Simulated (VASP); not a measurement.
# In2GaAs3 (P-6m2) in VASP: relaxation of cell and atoms with PBE

Aim: the relaxation of cell and atoms of In2GaAs3 with PBE.

All numbers are computed with VASP 6.6.1; they aren't measurements. Logs are shortened: lines on timing, memory, paths and dates and some standing lists are left out, and cuts for length are marked.

### Step 1. The structure

The structure is hexagonal, space group P-6m2 (No. 187). Conventional cell: a = 4.339 Å, b = 4.339 Å, c = 8.536 Å, α = 90.00°, β = 90.00°, γ = 120.00°. Around In (site symmetry 3m) lie 9 As at 3.25 to 3.33 Å and 3 Ga at 3.25 Å. Around Ga (site symmetry -6m2) lie 3 As at 2.51 Å. As (site symmetry -6m2) has 3 As at 2.51 Å as nearest neighbours. As (site symmetry -6m2) is surrounded by 3 Ga at 2.51 Å. As (site symmetry -6m2) has 3 As at 2.51 Å as nearest neighbours.

The cell was built by a generator and needn't be a form met in nature.

### Step 2. Relaxation of cell and atoms, PBE

File INCAR:

```
SYSTEM = In2GaAs3
ALGO = Fast
EDIFF = 1E-4
EDIFFG = -0.08
ENCUT = 520
GGA = PE
IBRION = 2
ISIF = 3
ISMEAR = 0
LASPH = .TRUE.
LCHARG = .FALSE.
LREAL = .FALSE.
LWAVE = .FALSE.
NELM = 60
NSW = 24
PREC = Normal
SIGMA = 0.15
```

File KPOINTS:

```
k-points
0
G
  4 4 2
  0 0 0
```

File POSCAR:

```
In2GaAs3
1.0
    4.3393322700      0.0000000000      0.0000000000
   -2.1696661300      3.7579719800      0.0000000000
    0.0000000000      0.0000000000      8.5356462600
In Ga As
2 1 3
Direct
    0.3333333300      0.6666666700      0.2428220100
    0.3333333300      0.6666666700      0.7571779900
    0.6666666700      0.3333333300      0.0000000000
    0.6666666700      0.3333333300      0.5000000000
    0.0000000000      0.0000000000      0.0000000000
    0.0000000000      0.0000000000      0.5000000000
```

Potentials or basis: VASP PAW PBE potentials, release 64 (In_d, Ga_d, As).

On the command line:

```bash
> cat potpaw_PBE.64/In_d/POTCAR potpaw_PBE.64/Ga_d/POTCAR potpaw_PBE.64/As/POTCAR > POTCAR
> mpirun -np 1 vasp_std > vasp.out
```

OUTCAR:

```text
SYSTEM = In2GaAs3
   EDIFF = 1E-4
   EDIFFG = -0.08
   ENCUT = 520
   GGA = PE
   IBRION = 2
   ISIF = 3
   ISMEAR = 0
   LASPH = .TRUE.
   LREAL = .FALSE.
   NELM = 60
   NSW = 24
   PREC = Normal

 ion  position               nearest neighbor table
   1  0.333  0.667  0.243-   5 3.25   3 3.25   3 3.25   5 3.25   5 3.25   3 3.25   6 3.33   4 3.33
                             4 3.33   6 3.33   6 3.33   4 3.33
   2  0.333  0.667  0.757-   5 3.25   3 3.25   3 3.25   5 3.25   5 3.25   3 3.25   6 3.33   4 3.33
                             4 3.33   6 3.33   6 3.33   4 3.33
   3  0.667  0.333  0.000-   5 2.51   5 2.51   5 2.51   2 3.25   1 3.25   2 3.25   1 3.25   1 3.25
                             2 3.25
   4  0.667  0.333  0.500-   6 2.51   6 2.51   6 2.51   2 3.33   1 3.33   2 3.33   1 3.33   1 3.33
                             2 3.33
   5  0.000  0.000  0.000-   3 2.51   3 2.51   3 2.51   1 3.25   2 3.25   1 3.25   2 3.25   1 3.25
                             2 3.25
   6  0.000  0.000  0.500-   4 2.51   4 2.51   4 2.51   1 3.33   2 3.33   1 3.33   2 3.33   1 3.33
                             2 3.33

  LATTYP: Found a hexagonal cell.
 ALAT       =     4.3393322700
 C/A-ratio  =     1.9670414084

  Lattice vectors:

 A1 = (   4.3393322700,   0.0000000000,   0.0000000000)
 A2 = (  -2.1696661300,   3.7579719800,   0.0000000000)
 A3 = (   0.0000000000,   0.0000000000,   8.5356462600)

Analysis of symmetry for initial positions (statically):
=====================================================================
 Subroutine PRICEL returns:
 Original cell was already a primitive cell.

 Routine SETGRP: Setting up the symmetry group for a
 hexagonal supercell.

 Subroutine GETGRP returns: Found 12 space group operations
 (whereof 12 operations were pure point group operations)
 out of a pool of 24 trial point group operations.

The static configuration has the point symmetry D_3h.

Analysis of symmetry for dynamics (positions and initial velocities):
=====================================================================
 Subroutine PRICEL returns:
 Original cell was already a primitive cell.

 Routine SETGRP: Setting up the symmetry group for a
 hexagonal supercell.

 Subroutine GETGRP returns: Found 12 space group operations
 (whereof 12 operations were pure point group operations)
 out of a pool of 24 trial point group operations.

The dynamic configuration has the point symmetry D_3h.

 Subroutine INISYM returns: Found 12 space group operations
 (whereof 12 operations are pure point group operations),
 and found     1 'primitive' translations

----------------------------------------------------------------------------------------

                                     Primitive cell

  volume of cell :     139.1915

  direct lattice vectors                    reciprocal lattice vectors
     4.339332270  0.000000000  0.000000000     0.230450202  0.133050486  0.000000000
    -2.169666130  3.757971980  0.000000000     0.000000000  0.266100973  0.000000000
     0.000000000  0.000000000  8.535646260     0.000000000  0.000000000  0.117155745

  length of vectors
     4.339332270  4.339332266  8.535646260     0.266100973  0.266100973  0.117155745

  position of ions in fractional coordinates (direct lattice)
     0.333333330  0.666666670  0.242822010
     0.333333330  0.666666670  0.757177990
     0.666666670  0.333333330  0.000000000
     0.666666670  0.333333330  0.500000000
     0.000000000  0.000000000  0.000000000
     0.000000000  0.000000000  0.500000000

  ion indices of the primitive-cell ions
   primitive index   ion index
                 1           1
                 2           2
                 3           3
                 4           4
                 5           5
                 6           6

----------------------------------------------------------------------------------------

 KPOINTS: k-points

Automatic generation of k-mesh.
 Grid dimensions read from file:
 generate k-points for:    4    4    2

 Generating k-lattice:

  Cartesian coordinates                     Fractional coordinates (reciprocal lattice)
     0.057612551  0.033262622  0.000000000     0.250000000 -0.000000000  0.000000000
     0.000000000  0.066525243  0.000000000     0.000000000  0.250000000  0.000000000
     0.000000000  0.000000000  0.058577873     0.000000000  0.000000000  0.500000000

  Length of vectors
     0.066525243  0.066525243  0.058577873

  Shift w.r.t. Gamma in fractional coordinates (k-lattice)
     0.000000000  0.000000000  0.000000000

 Subroutine IBZKPT returns following result:
 ===========================================

 Found      8 irreducible k-points:

 Following reciprocal coordinates:
            Coordinates               Weight
  0.000000  0.000000  0.000000      1.000000
  0.250000  0.000000  0.000000      6.000000
  0.500000  0.000000  0.000000      3.000000
  0.250000  0.250000  0.000000      6.000000
  0.000000  0.000000  0.500000      1.000000
  0.250000  0.000000  0.500000      6.000000
  0.500000  0.000000  0.500000      3.000000
  0.250000  0.250000  0.500000      6.000000
   k-points           NKPTS =      8   k-points in BZ     NKDIM =      8   number of bands    NBANDS=     32
   number of dos      NEDOS =    301   number of ions     NIONS =      6
   total plane-waves  NPLWV =  27648
   dimension x,y,z NGX =    24 NGY =   24 NGZ =   48
   dimension x,y,z NGXF=    48 NGYF=   48 NGZF=   96
   ions per type =               2   1   3
   NGX,Y,Z   is equivalent  to a cutoff of   9.19,  9.19,  9.35 a.u.
   NGXF,Y,Z  is equivalent  to a cutoff of  18.39, 18.39, 18.70 a.u.
 SYSTEM =  In2GaAs3
   PREC   = normal    normal or accurate (medium, high low for compatibility)
   ISTART =      0    job   : 0-new  1-cont  2-samecut
   ICHARG =      2    charge: 1-file 2-atom 10-const
   ISPIN  =      1    spin polarized calculation?
   LNONCOLLINEAR =      F non collinear calculations
   LSORBIT =      F    spin-orbit coupling
   LASPH  =      T    aspherical Exc in radial PAW
   ENCUT  =  520.0 eV  38.22 Ry    6.18 a.u.   8.07  8.07 15.87*2*pi/ulx,y,z
   NELM   =     60;   NELMIN=  2; NELMDL= -5     # of ELM steps
   EDIFF  = 0.1E-03   stopping-criterion for ELM
   LREAL  =      F    real-space projection
   EDIFFG = -.8E-01   stopping-criterion for IOM
   NSW    =     24    number of steps for IOM
   IBRION =      2    ionic relax: 0-MD 1-quasi-New 2-CG
   NFREE  =      1    steps in history (QN), initial steepest desc. (CG)
   ISIF   =      3    stress and relaxation
   ISYM   =      2    0-nonsym 1-usesym 2-fastsym
   POTIM  = 0.5000    time-step for ionic-motion
   TEBEG  =    0.0;   TEEND  =   0.0 temperature during run
   PSTRESS=    0.0 pullay stress
   NELECT =      54.0000    total number of electrons
   NUPDOWN=      -1.0000    fix difference up-down
   EMIN   =  10.00;   EMAX   =-10.00  energy-range for DOS
   EFERMI =   0.00;   METHOD = LEGACY
   ISMEAR =     0;   SIGMA  =   0.15  broadening in eV -4-tet -1-fermi 0-gaus
   EFERMI_NEDOS =   21; number of points for ismear=-14 and -15
   IALGO  =     68    algorithm
   IMIX   =      4    mixing-type and parameters
     AMIX     =   0.40;   BMIX     =  1.00
     AMIX_MAG =   1.60;   BMIX_MAG =  1.00
  volume/ion in A,a.u.               =      23.20       156.55
  Fermi-wavevector in a.u.,A,eV,Ry     =   1.193993  2.256320 19.396730  1.425619
  Thomas-Fermi vector in A             =   2.329994
   LORBIT       =      0    0 simple, 1 ext, 2 COOP (PROOUT), +10 PAW based schemes
   GGA     = PE    functional components
   LHFCALC =     F    Hartree Fock is set to
   AEXX    =    0.0000 exact exchange contribution
   IVDW    =     0    specifies the selected vdW correction
   LEPSILON=     F    determine dielectric tensor
   LRPA    =     F    only Hartree local field effects (RPA)
 conjugate gradient relaxation of ions
 non-spin polarized calculation
 RMM-DIIS sequential band-by-band and
 Gauss-broadening in eV      SIGMA  =   0.15
  energy-cutoff  :      520.00
  volume of cell :      139.19
 maximum number of plane-waves:      3768
   NGX = 17   NGY = 17   NGZ = 31

--------------------------------------- Ionic step        1  -------------------------------------------

 number of electron      53.9999925 magnetization

 Free energy of the ion-electron system (eV)
  ---------------------------------------------------
  ext. energy  EPLUGINS =         0.00000000
  ---------------------------------------------------
  free energy    TOTEN  =       -21.04601308 eV

  energy without entropy =      -21.01372404  energy(sigma->0) =      -21.02986856

 E-fermi :   5.9818     XC(G=0): -10.0786

 val. band max:        5.9678686821   @ k =   0.0000   0.0000   0.0000
 cond. band min:       6.0048443258   @ k =   0.0000   0.0000   0.5000
 fundamental gap:      0.0369756438
 Fermi energy:         5.9817945250

 k-point     1 :       0.0000    0.0000    0.0000
  band No.  band energies     occupation
      1      -9.3610      2.00000
      2      -9.3241      2.00000
      3      -9.3241      2.00000
      4      -9.2731      2.00000
      5      -9.2731      2.00000
      6      -8.5277      2.00000
[... 24 lines left out ...]
     31       7.8197      0.00000
     32       8.0120      0.00000
[... 545 lines left out ...]
 POSITION                                       TOTAL-FORCE (eV/Angst)
 -----------------------------------------------------------------------------------
     -0.00000      2.60591      2.11964        -0.000000      0.000000      0.093617
     -0.00000      2.60591      6.50885        -0.000000      0.000000     -0.093617
      2.25678      1.30295     -0.00000        -0.000000     -0.000000     -0.000000
      2.25678      1.30295      4.31425        -0.000000      0.000000      0.000000
     -0.00000      0.00000     -0.00000         0.000000     -0.000000      0.000000
     -0.00000     -0.00000      4.31425         0.000000     -0.000000      0.000000
 -----------------------------------------------------------------------------------
    total drift:                                0.000014     -0.000008      0.000000

  FREE ENERGIE OF THE ION-ELECTRON SYSTEM (eV)
  ---------------------------------------------------
  free  energy   TOTEN  =       -21.2955699327 eV

  energy  without entropy=      -21.2568836225  energy(sigma->0) =      -21.27622678

--------------------------------------- Ionic step        9  -------------------------------------------

 number of electron      54.0000057 magnetization

 Free energy of the ion-electron system (eV)
  ---------------------------------------------------
  ext. energy  EPLUGINS =         0.00000000
  ---------------------------------------------------
  free energy    TOTEN  =       -21.29890971 eV

  energy without entropy =      -21.25947294  energy(sigma->0) =      -21.27919133

 E-fermi :   5.0982     XC(G=0):  -9.6811

 val. band max:        5.0894519832   @ k =   0.2500   0.2500   0.5000
 cond. band min:       5.1282699879   @ k =   0.2500   0.0000   0.5000
 fundamental gap:      0.0388180047
 Fermi energy:         5.0982299943

 k-point     1 :       0.0000    0.0000    0.0000
  band No.  band energies     occupation
      1     -10.1333      2.00000
      2     -10.0876      2.00000
      3     -10.0875      2.00000
      4     -10.0754      2.00000
      5     -10.0754      2.00000
      6      -9.3707      2.00000
[... 24 lines left out ...]
     31       6.9424      0.00000
     32       6.9424      0.00000
[... 256 lines left out ...]
 VOLUME and BASIS-vectors are now :
 -----------------------------------------------------------------------------
  energy-cutoff  :      520.00
  volume of cell :      152.27
      direct lattice vectors                 reciprocal lattice vectors
     4.513733305  0.000000000  0.000000000     0.221546098  0.127909699  0.000000000
    -2.256866647  3.909007707 -0.000000000    -0.000000000  0.255819398  0.000000000
    -0.000000000 -0.000000000  8.629898180    -0.000000000  0.000000000  0.115876222

 POSITION                                       TOTAL-FORCE (eV/Angst)
 -----------------------------------------------------------------------------------
     -0.00000      2.60601      2.13166         0.000000      0.000000      0.077266
     -0.00000      2.60601      6.49824         0.000000      0.000000     -0.077266
      2.25687      1.30300     -0.00000        -0.000000     -0.000000      0.000000
      2.25687      1.30300      4.31495        -0.000000     -0.000000      0.000000
     -0.00000     -0.00000      8.62990        -0.000000      0.000000     -0.000000
     -0.00000     -0.00000      4.31495         0.000000     -0.000000     -0.000000
 -----------------------------------------------------------------------------------
    total drift:                                0.000014     -0.000008      0.000000

  FREE ENERGIE OF THE ION-ELECTRON SYSTEM (eV)
  ---------------------------------------------------
  free  energy   TOTEN  =       -21.2989097126 eV

  energy  without entropy=      -21.2594729421  energy(sigma->0) =      -21.27919133

 reached required accuracy - stopping structural energy minimisation
```

Run time: 1.7 min. Hardware: 1 thread of Intel Xeon Platinum 8488C (Sapphire Rapids), shared host; peak memory 0.19 GiB.

What came out:

* Free energy: -21.2989 eV
* Relaxed volume: 25.38 Å³/atom
* Relaxed cell: a = 4.514 Å, b = 4.514 Å, c = 8.630 Å, α = 90.00°, β = 90.00°, γ = 120.00°
* Space group after relaxing (to 0.05 Å): P-6m2 (No. 187)
* Energy gained by relaxing: 42.1 meV/atom
* Ionic steps: 9
* Pressure after relaxing: 0.3 GPa
* Largest force after relaxing: 0.077 eV/Å
* Band gap on the k mesh: none (metal or under the smearing width)

Forces on the atoms (eV/Å):
```
In   0.000  0.000  0.077
In   0.000  0.000 -0.077
Ga   0.000  0.000  0.000
As   0.000  0.000  0.000
As   0.000  0.000  0.000
As   0.000  0.000  0.000
```

Step by step:
| step | energy change (eV) | largest force (eV/Å) | pressure (GPa) | volume (Å³) |
| --- | --- | --- | --- | --- |
| 1 | 0.0000 | 0.1663 | 5.44 | 139.19 |
| 2 | -0.2298 | 0.1821 | -1.59 | 155.60 |
| 3 | -0.2432 | 0.2167 | 0.36 | 151.73 |
| 4 | -0.2433 | 0.1580 | -0.25 | 152.45 |
| 5 | -0.2434 | 0.1982 | -0.02 | 152.18 |
| 6 | -0.2467 | 0.1003 | 0.15 | 152.20 |
| 7 | -0.2477 | 0.1068 | 0.12 | 152.21 |
| 8 | -0.2496 | 0.0936 | 0.12 | 152.23 |
| 9 | -0.2529 | 0.0773 | 0.26 | 152.27 |

Final structure:
```
CELL_PARAMETERS angstrom
4.51373 0.00000 0.00000
-2.25687 3.90901 0.00000
0.00000 0.00000 8.62990
ATOMIC_POSITIONS crystal
In 0.33333 0.66667 0.24701
In 0.33333 0.66667 0.75299
Ga 0.66667 0.33333 0.00000
As 0.66667 0.33333 0.50000
As 0.00000 0.00000 0.00000
As 0.00000 0.00000 0.50000
```

Caveat: the k mesh is coarse (spacing up to 0.42 Å⁻¹), so the values aren't converged; the relaxation stopped at a loose force limit of 0.08 eV/Å, so its end isn't a converged minimum.
